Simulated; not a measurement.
# ZnCdS₂: the γ surface of a lattice plane

Method: DFT PBE, scalar-relativistic, plane waves, PAW.

**1. The starting structure**

Symmetry: P3m1, No. 156, trigonal system. Conventional cell: a = 4.011 Å, b = 4.011 Å, c = 6.631 Å, α = 90.00°, β = 90.00°, γ = 120.00°. Around Zn (site symmetry 3m) lie 4 S at 2.35 to 2.42 Å. Cd (site symmetry 3m) has 4 S at 2.52 to 2.56 Å as nearest neighbours. S (site symmetry 3m) has 3 Zn at 2.42 Å and 1 Cd at 2.56 Å as nearest neighbours. S (site symmetry 3m) is surrounded by 1 Zn at 2.35 Å and 3 Cd at 2.52 Å.

As a file:

```cif
data_structure
_symmetry_space_group_name_H-M 'P 1'
_symmetry_Int_Tables_number 1
_cell_length_a 4.0108
_cell_length_b 4.0108
_cell_length_c 6.6306
_cell_angle_alpha 90.000
_cell_angle_beta 90.000
_cell_angle_gamma 120.000
_cell_volume 92.37
loop_
_atom_site_label
_atom_site_type_symbol
_atom_site_fract_x
_atom_site_fract_y
_atom_site_fract_z
_atom_site_occupancy
Zn1 Zn 0.00000 0.00000 0.99976 1
Cd1 Cd 0.33333 0.66667 0.50562 1
S1 S 0.33333 0.66667 0.89201 1
S2 S 0.00000 0.00000 0.35460 1
```

The structure comes from the Materials Project (structure only). Such an entry need not be the stable form.

**5. Setting up the map**

Gamma surface: rigid slide across a plane, one fault a cell; the plane is (0 0 1) of the conventional cell, and the faces at the cut hold Cd and S.

The axes are (1) slide along a1: 9 values from 0.000 to 0.889, periodic; (2) slide along a2: 9 values from 0.000 to 0.889, periodic.

Nothing else is relaxed (rigid halves, spacing across the cut fixed). Energies count from the perfect crystal. Points are written as (first, second).

The two vectors of the plane (Å): (-4.006, 0.000, 0.000); (-2.003, -3.469, 0.000).

(The set-up runs are not shown.)

**6. Point (6/9, 6/9) of the map's two axes**

Input file input.yaml:

```yaml
crystal:
  lattice:
    - [-4.006072276, 0.0, 0.0]
    - [-2.003036138, -3.4693603604, 0.0]
    - [-4.006072276, -2.3129069069, 13.2474671252]
  atoms:
    - { symbol: Zn, position: [-0.1003965644, -0.1003965644, 0.1505948466] }
    - { symbol: Zn, position: [-0.4337298977, -0.4337298977, 0.6505948466] }
    - { symbol: Cd, position: [-0.2690031674, -0.2690031674, 0.9035047511] }
    - { symbol: Cd, position: [0.0643301659, 0.0643301659, 0.4035047511] }
    - { symbol: S, position: [0.2690487015, 0.2690487015, 0.0964269478] }
    - { symbol: S, position: [-0.0642846319, -0.0642846319, 0.5964269478] }
    - { symbol: S, position: [-0.5520489697, -0.5520489697, 0.8280734545] }
    - { symbol: S, position: [-0.2187156363, -0.2187156363, 0.3280734545] }
basis:
  ecutwfc: 520.0
kpoints:
  mp_grid: { grid: [8, 8, 2] }
hamiltonian:
  xc: pbe
scf:
  occupations: { method: gaussian, width: 0.05 }
output:
  forces: true
  stress: true
  eigenvalues: true
```

Run with:

```sh
$ dft run input.yaml --threads 2 --pin off --max-ram 4096MiB --backend cpu --events-out ev --progress --plain --runs-dir out
```

Q: Estimate wall time and peak memory on 2 threads of Arm Neoverse V1, shared host.

About 26 s, with a peak of 0.72 GiB.
